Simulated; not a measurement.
# EuN (distorted structure): how the settings move a single-point run

Aim: see which settings change the result for EuN (distorted structure), by how much, and at what cost.

Computed with an electronic-structure code (reference: DFT PBE, plane waves, PAW, scalar-relativistic, collinear spin, unless a step's input says otherwise).

### Step 1. Starting point

Symmetry: P1, No. 1, triclinic system. The conventional cell has a = 3.422 Å, b = 3.464 Å, c = 3.511 Å, α = 119.17°, β = 90.65°, γ = 118.97°. Eu (site symmetry 1) has 6 N at 2.28 to 2.60 Å as nearest neighbours. N (site symmetry 1) is surrounded by 6 Eu at 2.28 to 2.60 Å.

As a file:

```cif
data_structure
_symmetry_space_group_name_H-M 'P1'
_symmetry_Int_Tables_number 1
_cell_length_a 3.4216
_cell_length_b 3.4637
_cell_length_c 3.5111
_cell_angle_alpha 119.165
_cell_angle_beta 90.648
_cell_angle_gamma 118.972
_cell_volume 30.08
loop_
_atom_site_label
_atom_site_type_symbol
_atom_site_symmetry_multiplicity
_atom_site_Wyckoff_symbol
_atom_site_fract_x
_atom_site_fract_y
_atom_site_fract_z
_atom_site_occupancy
Eu1 Eu 1 a 0.04998 0.98471 0.99554 1
N1 N 1 a 0.50336 0.99540 0.48616 1
```

### Step 2. The reference run

The input, input.yaml:

```yaml
crystal:
  lattice:
    - [0.033977, 2.496421, 2.468649]
    - [2.525667, 0.043906, 2.458719]
    - [2.516376, 2.4772, 0.053197]
  atoms:
    - { symbol: Eu, position: [0.010835, 0.049981, 0.934727], spin: 6.0 }
    - { symbol: "N", position: [0.490762, 0.503365, 0.492037], spin: -0.3 }
kpoints:
  mp_grid: { grid: [6, 6, 6], shift: [0.0, 0.5, 0.0] }
magnetization:
  spin_polarized: true
scf:
  occupations: { method: fermi_dirac }
hamiltonian:
  pseudopotentials: { kind: paw }
  xc: pbe
basis:
  ecutwfc: 420
output:
  forces: true
  stress: true
  eigenvalues: true
  write_density: true
  write_potential: true
  elf: true
  volumetric_format: npy
```

Launch:

```
$ dft run input.yaml --threads 1 --pin off --max-ram 2560MiB --backend cpu --events-out ev --progress --plain --runs-dir out
```

Standard output (excerpt; [...] marks lines left out):

```text
Warning: where an SCF of this run starts from atoms to list the orders of its open shells, Eu (site 0, from 0) starts with 6.32 μB on its 4f shell, in the place of the 6.00 μB that the deck gives it: an open f shell starts with all that it can hold by Hund's first rule. To start from [...]
Warning: RAYON_NUM_THREADS=1 ignored (pool sized by the plan → 1); use --threads N
[...]
Pseudopotentials: kind: paw
Pseudopotential: Eu, paw, valence charge 17, recommended cutoff 420 eV (normal), Eu.paw
Pseudopotential: N, paw, valence charge 5, recommended cutoff 420 eV (normal), N.paw
Functional definition: PBE
[...]
Crystal: 2 atoms, lattice volume = 30.076 Å³
Basis set: ecut = 420 eV, 577 PW (Γ), exchange–correlation on 48×48×48 points (8 copies of the dense FFT grid, shifted against one another)
Bands: 19, of which v1, the nominal top of the filled ones, is band 11 counted from 1 (10 counted from 0)
Symmetry: 1 space group operations
Space group: P1 (ITA 1), of the structure as read, at distance tolerance 3.1e-5 Å
Magnetic group: BNS 1.1 (UNI 1), of the structure as read, at distance tolerance 3.1e-5 Å
k-points: 108 of 216 (time reversal used)
[...]
Starting moments: Σ|m| = 6.3 μB on 2 of 2 sites
[...]
SCF iter   1: F=—  HF=-9149.087530 eV  |F-HF|=—  |Δ(HF+E_count)|=         —  Δρ=4.07e-2 (↑3.54e-2 ↓4.07e-2)  dr2=1.98e0  dr2_m=7.34e-2  M=6.001 μB ∫|m|=6.572 μB  β_m=0.30  ethr=3.10e-3  ⟨swp⟩=5.2  Hψ=17850  notcnv=0
[...]
spin=Collinear: Kerker preconditioning applied to the charge; magnetization (m = ρ↑ − ρ↓) channel mixes plain (no charge-response kernel on spin).
[...]
SCF iter  11: F=-9152.345887 eV  HF=-9152.345887 eV  |F-HF|=5.05e-8  |Δ(HF+E_count)|=   5.96e-8  Δρ=1.28e-5 (↑1.28e-5 ↓1.20e-6)  dr2=5.26e-8  dr2_m=9.93e-9  M=6.001 μB ∫|m|=6.722 μB  ethr=4.37e-10  ⟨swp⟩=11.3  Hψ=30848  notcnv=0
[...]
SCF converged after 11 iterations
Magnetization: 6.0007 μB (14.0004 up, 7.9996 down)
Absolute magnetization: 6.7225 μB (∫|ρ↑−ρ↓|, with the PAW one-centre terms)
Spin contamination: 0.1974 ħ² per cell (⟨S²⟩ above its minimum at these occupations)
Per-site moments (μB) at R_I (Å): [(6.012158076605379, 0.9403733191595361), (-0.347162287920018, 0.9403733191595361)]
Free energy (F): -9152.345887 eV
[...]
E sigma→0 (E₀):  -9152.293466 eV
Entropy (-TS):   -0.104842 eV (-52.421 meV/atom)
Fermi energy:    14.416207 eV
[...]
--- Forces (eV/Å), atoms counted from 1 ---
  atom   1  Eu     0.03219503     0.21705684    -0.60973906
  atom   2  N     -0.03219704    -0.21706790     0.60976199
[...]
--- Stress (GPa, compression-positive) ---
        5.146202      -0.933400      -1.299802
       -0.933400       9.507202      -1.669861
       -1.299801      -1.669861      14.660901
  P = ⅓ Tr σ = 9.7714 GPa (97.714 kbar)
--- Band table (eV; the first three rows and the last of 216) ---
  k-point 0 ↑: bands = ["-26.1434", "-4.3586", "-4.2410", "-4.2013", "1.9909", "12.7532", "12.8402", "12.9156", "13.7331", "14.0337", "14.0458", "14.0668", "15.1431", "15.3565", "15.5311", "17.6628", "17.8854", "18.2645", "19.0509"]
[...]
```

Wall time 29 s (1 thread of Intel Xeon Platinum 8175M at 2.50GHz (Skylake/Cascade Lake), shared host); peak memory 0.48 GiB.

### Step 3. A run with other settings

input.yaml, as its differences from that of step 2:

```diff
@@ -15,3 +15,3 @@
 hamiltonian:
-  pseudopotentials: { kind: paw }
+  pseudopotentials: { kind: nc, accuracy: standard }
   xc: pbe
@@ -23,5 +23 @@
   eigenvalues: true
-  write_density: true
-  write_potential: true
-  elf: true
-  volumetric_format: npy
```

Launch:

```
$ dft run input.yaml --threads 1 --pin off --max-ram 2560MiB --backend cpu --events-out ev --progress --plain --runs-dir out
```

Standard output:

```text
Error: no pseudopotential record for Eu at <dir> Nothing was run.
  By this build's list the table `kind: nc`, `accuracy: standard` of `hamiltonian.pseudopotentials` has no Eu in this build's library.
Fix: take Eu from another table that serves this run, or name a record of your own for Eu alone.
  `kind`, and `accuracy` or `source` (`level` with this project's own files alone, `core` of norm-conserving files with no table named), under `hamiltonian.pseudopotentials` apply to every element of the deck. For PBE this build's library has files of Eu, which may not all serve this run, under
    kind: nc       accuracy: lanthanide_3plus (`lanthanide_3plus` for 3+ ions alone)
    kind: paw      source: dft or jth, or accuracy: standard or stringent (the limits of `source: dft`: that key's Limitations)
  To change Eu alone, name a record of the deck's `kind` under `hamiltonian.pseudopotentials.paw`, as `Eu: <path>` (`python -m dft.pseudopotential add <file.upf> <file.paw>` makes one from a UPF file).
  `python` is the interpreter of the environment that holds the engine's wheel, or a checkout's `.venv/bin/python`.
```

Run time: 0.03 s. Hardware: 1 thread of Intel Xeon Platinum 8175M at 2.50GHz (Skylake/Cascade Lake), shared host; peak memory 0.09 GiB.

### Step 4. What went wrong

The program refused the input before any cycle. The line that matters: «no pseudopotential record for Eu at <dir> Nothing was run.»

### Step 5. Variant: xc revpbe, ecutrho_ratio 12, accuracy medium

input.yaml, as its differences from that of step 2:

```diff
@@ -16,5 +16,6 @@
   pseudopotentials: { kind: paw }
-  xc: pbe
+  xc: revpbe
 basis:
   ecutwfc: 420
+  ecutrho_ratio: 12
 output:
@@ -23,5 +24,2 @@
   eigenvalues: true
-  write_density: true
-  write_potential: true
-  elf: true
-  volumetric_format: npy
+accuracy: medium
```

Launch:

```
$ dft run input.yaml --threads 1 --pin off --max-ram 2560MiB --backend cpu --events-out ev --progress --plain --runs-dir out
```

Standard output (excerpt; [...] marks lines left out):

```text
Warning: where an SCF of this run starts from atoms to list the orders of its open shells, Eu (site 0, from 0) starts with 6.32 μB on its 4f shell, in the place of the 6.00 μB that the deck gives it: an open f shell starts with all that it can hold by Hund's first rule. To start from [...]
Warning: RAYON_NUM_THREADS=1 ignored (pool sized by the plan → 1); use --threads N
[...]
[... 3 set-up lines as earlier in the session ...]
Functional definition: revPBE
[...]
Crystal: 2 atoms, lattice volume = 30.076 Å³
Basis set: ecut = 420 eV, 577 PW (Γ), exchange–correlation on 90×90×90 points (8 copies of the dense FFT grid, shifted against one another)
Bands: 19, of which v1, the nominal top of the filled ones, is band 11 counted from 1 (10 counted from 0)
[... 2 set-up lines as earlier in the session ...]
[...]
SCF converged after 12 iterations
Magnetization: 6.0006 μB (14.0003 up, 7.9997 down)
Absolute magnetization: 6.7442 μB (∫|ρ↑−ρ↓|, with the PAW one-centre terms)
Spin contamination: 0.2030 ħ² per cell (⟨S²⟩ above its minimum at these occupations)
Per-site moments (μB) at R_I (Å): [(6.019825637988747, 0.9403733191595361), (-0.3576666523850884, 0.9403733191595361)]
Free energy (F): -9161.005728 eV
[...]
E sigma→0 (E₀):  -9160.953915 eV
Entropy (-TS):   -0.103625 eV (-51.812 meV/atom)
Fermi energy:    14.506254 eV
[...]
--- Forces (eV/Å), atoms counted from 1 ---
  atom   1  Eu     0.03406533     0.22392041    -0.62017234
  atom   2  N     -0.03406537    -0.22392002     0.62017132
[...]
--- Stress (GPa, compression-positive) ---
        7.797435      -0.927700      -1.278537
       -0.927701      12.183653      -1.631799
       -1.278537      -1.631799      17.329553
  P = ⅓ Tr σ = 12.4369 GPa (124.369 kbar)
--- Band table (eV; the first three rows and the last of 216) ---
  k-point 0 ↑: bands = ["-26.0861", "-4.2951", "-4.1770", "-4.1386", "2.0354", "12.8474", "12.9330", "13.0084", "13.8202", "14.1181", "14.1304", "14.1514", "15.2401", "15.4544", "15.6299", "17.7792", "17.9997", "18.3790", "19.1624"]
[...]
```

Wall time 26 s (1 thread of Intel Xeon Platinum 8175M at 2.50GHz (Skylake/Cascade Lake), shared host); peak memory 0.59 GiB.

Total energies don't compare across a change of functional; the pressure goes from 9.8 to 12.4 GPa. The numerical grids and accuracy level changed too.

### Step 6. A run with other settings

input.yaml, as its differences from that of step 2:

```diff
@@ -13,5 +13,5 @@
 scf:
-  occupations: { method: fermi_dirac }
+  occupations: { method: fermi_dirac, width: 0.1 }
 hamiltonian:
-  pseudopotentials: { kind: paw }
+  pseudopotentials: { kind: nc, accuracy: standard }
   xc: pbe
@@ -23,5 +23 @@
   eigenvalues: true
-  write_density: true
-  write_potential: true
-  elf: true
-  volumetric_format: npy
```

Launch:

```
$ dft run input.yaml --threads 1 --pin off --max-ram 2560MiB --backend cpu --events-out ev --progress --plain --runs-dir out
```

Standard output:

```text
Error: no pseudopotential record for Eu at <dir> Nothing was run.
  By this build's list the table `kind: nc`, `accuracy: standard` of `hamiltonian.pseudopotentials` has no Eu in this build's library.
Fix: take Eu from another table that serves this run, or name a record of your own for Eu alone.
  `kind`, and `accuracy` or `source` (`level` with this project's own files alone, `core` of norm-conserving files with no table named), under `hamiltonian.pseudopotentials` apply to every element of the deck. For PBE this build's library has files of Eu, which may not all serve this run, under
    kind: nc       accuracy: lanthanide_3plus (`lanthanide_3plus` for 3+ ions alone)
    kind: paw      source: dft or jth, or accuracy: standard or stringent (the limits of `source: dft`: that key's Limitations)
  To change Eu alone, name a record of the deck's `kind` under `hamiltonian.pseudopotentials.paw`, as `Eu: <path>` (`python -m dft.pseudopotential add <file.upf> <file.paw>` makes one from a UPF file).
  `python` is the interpreter of the environment that holds the engine's wheel, or a checkout's `.venv/bin/python`.
```

It took 0.03 s on 1 thread of Intel Xeon Platinum 8175M at 2.50GHz (Skylake/Cascade Lake), shared host; peak memory 0.09 GiB.

### Step 7. Reading the log

The run ended at the input check. Its message: «no pseudopotential record for Eu at <dir> Nothing was run.»

### Step 8. Changed: mixing.algorithm broyden, mixing.beta 0.9, mixing.ndim 4

input.yaml, as its differences from that of step 2:

```diff
@@ -14,2 +14,3 @@
   occupations: { method: fermi_dirac }
+  mixing: { algorithm: broyden, beta: 0.9, ndim: 4 }
 hamiltonian:
@@ -23,5 +24 @@
   eigenvalues: true
-  write_density: true
-  write_potential: true
-  elf: true
-  volumetric_format: npy
```

Launch:

```
$ dft run input.yaml --threads 1 --pin off --max-ram 2560MiB --backend cpu --events-out ev --progress --plain --runs-dir out
```

Standard output (excerpt; [...] marks lines left out):

```text
Warning: where an SCF of this run starts from atoms to list the orders of its open shells, Eu (site 0, from 0) starts with 6.32 μB on its 4f shell, in the place of the 6.00 μB that the deck gives it: an open f shell starts with all that it can hold by Hund's first rule. To start from [...]
Warning: RAYON_NUM_THREADS=1 ignored (pool sized by the plan → 1); use --threads N
[...]
[... 4 set-up lines as earlier in the session ...]
[...]
Crystal: 2 atoms, lattice volume = 30.076 Å³
Basis set: ecut = 420 eV, 577 PW (Γ), exchange–correlation on 48×48×48 points (8 copies of the dense FFT grid, shifted against one another)
Bands: 19, of which v1, the nominal top of the filled ones, is band 11 counted from 1 (10 counted from 0)
[... 2 set-up lines as earlier in the session ...]
[...]
SCF converged after 13 iterations
Magnetization: 6.0007 μB (14.0004 up, 7.9996 down)
Absolute magnetization: 6.7225 μB (∫|ρ↑−ρ↓|, with the PAW one-centre terms)
Spin contamination: 0.1975 ħ² per cell (⟨S²⟩ above its minimum at these occupations)
Per-site moments (μB) at R_I (Å): [(6.0122313565708705, 0.9403733191595361), (-0.3471993230324149, 0.9403733191595361)]
Free energy (F): -9152.345887 eV
[...]
E sigma→0 (E₀):  -9152.293473 eV
Entropy (-TS):   -0.104828 eV (-52.414 meV/atom)
Fermi energy:    14.415980 eV
[...]
--- Forces (eV/Å), atoms counted from 1 ---
  atom   1  Eu     0.03219408     0.21706434    -0.60974126
  atom   2  N     -0.03219178    -0.21705466     0.60972237
[...]
--- Stress (GPa, compression-positive) ---
        5.148656      -0.933361      -1.299675
       -0.933361       9.509644      -1.669653
       -1.299674      -1.669653      14.663056
  P = ⅓ Tr σ = 9.7738 GPa (97.738 kbar)
--- Band table (eV; the first three rows and the last of 216) ---
  k-point 0 ↑: bands = ["-26.1435", "-4.3587", "-4.2411", "-4.2014", "1.9909", "12.7531", "12.8401", "12.9154", "13.7329", "14.0334", "14.0456", "14.0666", "15.1429", "15.3564", "15.5310", "17.6628", "17.8854", "18.2645", "19.0509"]
[...]
```

It took 26 s on 1 thread of Intel Xeon Platinum 8175M at 2.50GHz (Skylake/Cascade Lake), shared host; peak memory 0.51 GiB.

The changed mixing doesn't alter the result here (within 0.5 meV/atom).

### Step 9. All runs together

| run | ending | energy change | pressure (GPa) | abs. moment (μB) | force (eV/Å) | cycles | time |
| --- | --- | --- | --- | --- | --- | --- | --- |
| reference | converged | 0 | 9.8 | 6.72 | 0.65 | 11 | 29 s |
| 1: pseudopotentials.kind nc, pseudopotentials.accuracy standard | refused | - | - | - | - | - | 0.03 s |
| 2: xc revpbe, ecutrho_ratio 12, accuracy medium | converged | not comparable | 12.4 | 6.74 | 0.66 | 12 | 26 s |
| 3: occupations.width 0.1, pseudopotentials.kind nc, pseudopotentials.accuracy standard | refused | - | - | - | - | - | 0.03 s |
| 4: mixing.algorithm broyden, mixing.beta 0.9, mixing.ndim 4 | converged | 0.0 meV/atom | 9.8 | 6.72 | 0.65 | 13 | 26 s |

Times don't compare one to one where runs were asked for different outputs or read a saved state (see the inputs); cycles may leave out searches for a lower state.

Residual by cycle in the longest SCF loop of each run; runs are numbered as in the table. The quantity is the density residual dr2, in eV.

| cycle | reference | run 2 | run 4 |
| --- | --- | --- | --- |
| 1 | 1.98 | 1.91 | 1.98 |
| 2 | 1.43 | 1.41 | 0.601 |
| 3 | 0.102 | 0.101 | 0.073 |
| 4 | 0.0283 | 0.0247 | 0.0496 |
| 5 | 0.0131 | 0.013 | 0.00881 |
| 6 | 0.00272 | 0.00277 | 0.00691 |
| 8 | 1.8e-5 | 1.3e-5 | 1.4e-4 |
| 9 | 1.8e-6 | 2.2e-6 | 1.0e-6 |
| 10 | 9.6e-8 | 1.2e-7 | 1.2e-7 |
| 11 | 5.3e-8 | 6.1e-9 | 3.4e-8 |
| 12 | - | 1.8e-10 | 1.0e-8 |
| 13 | - | - | 2.9e-8 |

«mixing.algorithm broyden, mixing.beta 0.9, mixing.ndim 4» leaves the energy as it was. The pressure spans 9.8 to 12.4 GPa over the reference and the converged variants. 2 of the 4 altered inputs did not end normally.

Caveats on the reference run: its f shells have neither a U nor exact exchange and are poorly placed; its magnetic state comes from one start and may not be the lowest; the structure is made up and not relaxed.
